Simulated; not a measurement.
## Is this structure of SiSb₆W₂ stable?

Atoms and cell were relaxed at zero pressure (-28.3 % in volume from the start). The relaxed cell:

```yaml
crystal:
  lattice:
    - [9.23517, 0.00000, 0.00000]
    - [-4.61758, 7.99789, 0.00000]
    - [0.00000, 0.00000, 3.07483]
  atoms:
    - { symbol: Si, position: [0.00000, 0.00000, 0.00000] }
    - { symbol: Sb, position: [0.18910, 0.81090, 0.36273] }
    - { symbol: Sb, position: [0.18910, 0.37819, 0.36273] }
    - { symbol: Sb, position: [0.62181, 0.81090, 0.36273] }
    - { symbol: Sb, position: [0.81090, 0.18910, 0.63727] }
    - { symbol: Sb, position: [0.37819, 0.18910, 0.63727] }
    - { symbol: Sb, position: [0.81090, 0.62181, 0.63727] }
    - { symbol: W, position: [0.33333, 0.66667, 0.84872] }
    - { symbol: W, position: [0.66667, 0.33333, 0.15128] }
```

Space group P-3m1 (No. 164); conventional cell a = 9.235 Å, b = 9.235 Å, c = 3.075 Å, α = 90.00°, β = 90.00°, γ = 120.00°.

Method: r2SCAN, PAW datasets, plane waves to 500 eV, 4×4×4 Γ-centred mesh, methfessel-paxton occupations of width 0.054 eV. Spin: none; no U, no spin-orbit coupling.

Problem. What is its formation energy?

Solution. 0.734 eV an atom at 0 K against the elements' lowest computed crystals and the free molecules of gases, with no empirical correction.

Problem. Does it lie on the convex hull?

Solution. Among the phases that we computed and relaxed alike, the lowest mixture with other formulas is 67 % Sb + 17 % W + 17 % Si$_{2}$W (shares of atoms). The cell lies 786 meV an atom above it, so it would gain by splitting into them.

The start was: a known structure type with other elements put in, at an estimated volume. An invented cell need not be a known compound.

Caveats: differences under 20 meV an atom lie within the error of meshes and cutoff; no moments were allowed, so a magnetic state may lie lower; the k mesh is coarse if the cell is a metal; the relaxation keeps the start's symmetry, so a distorted cell may lie lower; no dispersion correction, which matters between weakly bound layers; no spin-orbit coupling, which can move compounds of heavy elements by tens of meV.

Run time: the run behind this (9 atoms in its input) needed 15 min on 2 threads of Arm Neoverse V2, with a peak memory of 1.6 GiB. Launch command: `dft run input.yaml --threads 2 --pin off --max-ram 3584MiB --backend cpu --events-out ev --progress --plain --runs-dir out`. The host was shared, and the program was a development build.
